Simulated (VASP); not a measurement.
# PbSe: two structures compared in the RPA: rocksalt and caesium chloride

PbSe, Fm-3m (no. 225), 2 atoms in the cell. PBE, RPA total energies; PAW potentials Pb_d_GW, Se_GW (PBE set).

## Input

INCAR.step1:
```
ISMEAR   = 0              # smearing method
SIGMA    = 0.05           # smearing width, eV
EDIFF    = 1E-7           # SCF threshold, eV
PREC     = Accurate       # precision mode
LASPH    = T              # aspherical terms in the spheres
LREAL    = F              # projectors in reciprocal space
LCHARG   = F              # write CHGCAR
ENCUT    = 337            # plane-wave cutoff, eV
GGA      = PE             # functional
IBRION   = 2              # ionic algorithm
NSW      = 40             # ionic steps
ISIF     = 3              # what is computed and relaxed
EDIFFG   = -0.003         # ionic threshold
LWAVE    = F              # write WAVECAR
```

INCAR.step3:
```
ISMEAR   = 0              # smearing method
SIGMA    = 0.05           # smearing width, eV
EDIFF    = 1E-8           # SCF threshold, eV
PREC     = Accurate       # precision mode
LASPH    = T              # aspherical terms in the spheres
LREAL    = F              # projectors in reciprocal space
LCHARG   = F              # write CHGCAR
ENCUT    = 250            # plane-wave cutoff, eV
GGA      = PE             # functional
LWAVE    = T              # write WAVECAR
ALGO     = Normal         # electronic algorithm
KPAR     = 4             
```

INCAR.step4, as INCAR.step3 but for:
```
- LWAVE = T
- ALGO = Normal
+ ALGO = Eigenval
+ NELM = 1
+ LWAVE = F
+ PRECFOCK = Fast
+ LHFCALC = T
+ AEXX = 1.0
+ ALDAC = 0.0
+ AGGAC = 0.0
+ HFRCUT = -1
```

INCAR.step5:
```
ISMEAR   = 0              # smearing method
SIGMA    = 0.05           # smearing width, eV
EDIFF    = 1E-8           # SCF threshold, eV
PREC     = Accurate       # precision mode
LASPH    = T              # aspherical terms in the spheres
LREAL    = F              # projectors in reciprocal space
LCHARG   = F              # write CHGCAR
ENCUT    = 250            # plane-wave cutoff, eV
GGA      = PE             # functional
ALGO     = ACFDT          # electronic algorithm
NOMEGA   = 12             # frequency points
LWAVE    = F              # write WAVECAR
PRECFOCK = Fast         
ESF_SPLINES= T             
```

KPOINTS.step1:
```
k-points
0
Gamma
  9 9 9
```

KPOINTS.step3:
```
k-points
0
Gamma
  6 6 6
```

KPOINTS.step5:
```
k-points
0
Gamma
  4 4 4
```

POSCAR.step1:
```
PbSe
1.0
    0.0000000000      3.0606500000      3.0606500000
    3.0606500000      0.0000000000      3.0606500000
    3.0606500000      3.0606500000      0.0000000000
Pb Se
1 1
Direct
    0.0000000000      0.0000000000      0.0000000000
    0.5000000000      0.5000000000      0.5000000000
```

POSCAR.step2:
```
PbSe
1.0
    3.8091461161      0.0000000000      0.0000000000
    0.0000000000      3.8091461161      0.0000000000
    0.0000000000      0.0000000000      3.8091461161
Pb Se
1 1
Direct
    0.0000000000      0.0000000000      0.0000000000
    0.5000000000      0.5000000000      0.5000000000
```

Commands (each step's output is kept before the next begins):
```
cat potpaw_PBE.64/Pb_d_GW/POTCAR potpaw_PBE.64/Se_GW/POTCAR > POTCAR
cp INCAR.step1 INCAR
cp KPOINTS.step1 KPOINTS
cp POSCAR.step1 POSCAR
mpirun -np 4 vasp_std > vasp.out
cp CONTCAR CONTCAR.first
rm WAVECAR CHG
cp POSCAR.step2 POSCAR
mpirun -np 4 vasp_std > vasp.out
cp CONTCAR CONTCAR.second
rm WAVECAR CHG
cp CONTCAR.first POSCAR
cp INCAR.step3 INCAR
cp KPOINTS.step3 KPOINTS
mpirun -np 4 vasp_std > vasp.out
cp CONTCAR.first POSCAR
cp INCAR.step4 INCAR
mpirun -np 4 vasp_std > vasp.out
rm WAVECAR CHG
cp CONTCAR.first POSCAR
cp INCAR.step5 INCAR
cp KPOINTS.step5 KPOINTS
mpirun -np 4 vasp_std > vasp.out
rm WAVECAR CHG
cp CONTCAR.second POSCAR
cp INCAR.step3 INCAR
cp KPOINTS.step3 KPOINTS
mpirun -np 4 vasp_std > vasp.out
cp CONTCAR.second POSCAR
cp INCAR.step4 INCAR
mpirun -np 4 vasp_std > vasp.out
rm WAVECAR CHG
cp CONTCAR.second POSCAR
cp INCAR.step5 INCAR
cp KPOINTS.step5 KPOINTS
mpirun -np 4 vasp_std > vasp.out
```

## Result

- RPA energy difference (meV/atom): 247.1

Energy of caesium chloride less rocksalt, each relaxed in PBE:

| Method | meV/atom |
|---|---|
| PBE | 245.5 |
| Exact exchange, no correlation | 509.5 |
| RPA | 247.1 |

VASP 6.6.1 took 845 s on 4 cores (Intel Xeon Platinum 8259CL @ 2.50GHz (Skylake/Cascade Lake)), a shared host.
